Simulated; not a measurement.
Stability of a relaxed cell of Mg₂Ge

Atoms and cell were relaxed at zero pressure (-6.0 % in volume from the start). The relaxed cell:

```xyz
3
Lattice="0.0000 3.2110 3.2110 3.2110 0.0000 3.2110 3.2110 3.2110 0.0000" Properties=species:S:1:pos:R:3 pbc="T T T"
Mg    1.6055    1.6055    1.6055
Mg    4.8164    4.8164    4.8164
Ge    0.0000    0.0000    0.0000
```

Space group Fm-3m (No. 225); conventional cell a = 6.422 Å, b = 6.422 Å, c = 6.422 Å, α = 90.00°, β = 90.00°, γ = 90.00°.

Computed with plane-wave PAW DFT: PBE, 420 eV cutoff, 8×8×8 Γ-centred mesh, cold occupations of width 0.011 eV. Spin: none; no U, no spin-orbit coupling.

Q: Where does it lie against the elements?

A: -0.276 eV an atom at 0 K against the elements' lowest computed crystals and the free molecules of gases, with no empirical correction.

Q: Does it lie on the convex hull?

A: Among the phases that we computed and relaxed alike, the lowest mixture with other formulas is 20 % Ge + 80 % Mg5Ge (shares of atoms). The cell lies 257 meV an atom below it, so this formula doesn't split. No lower structure of the same formula is in the table beyond the error of 20 meV, so it is stable at this level.

The start was: a known structure type with other elements put in, at an estimated volume. An invented cell need not be a known compound.

Caveats: differences under 20 meV an atom lie within the error of meshes and cutoff; the relaxation keeps the start's symmetry, so a distorted cell may lie lower.

The run behind this (3 atoms in its input) took 19 s (wall time) on 2 threads of Intel Xeon Platinum 8488C (Sapphire Rapids), with a peak memory of 0.44 GiB. The command was `dft run input.yaml --threads 2 --pin off --max-ram 2560MiB --backend cpu --events-out ev --progress --plain --runs-dir out`. The host was shared with other jobs. The program was a development build.
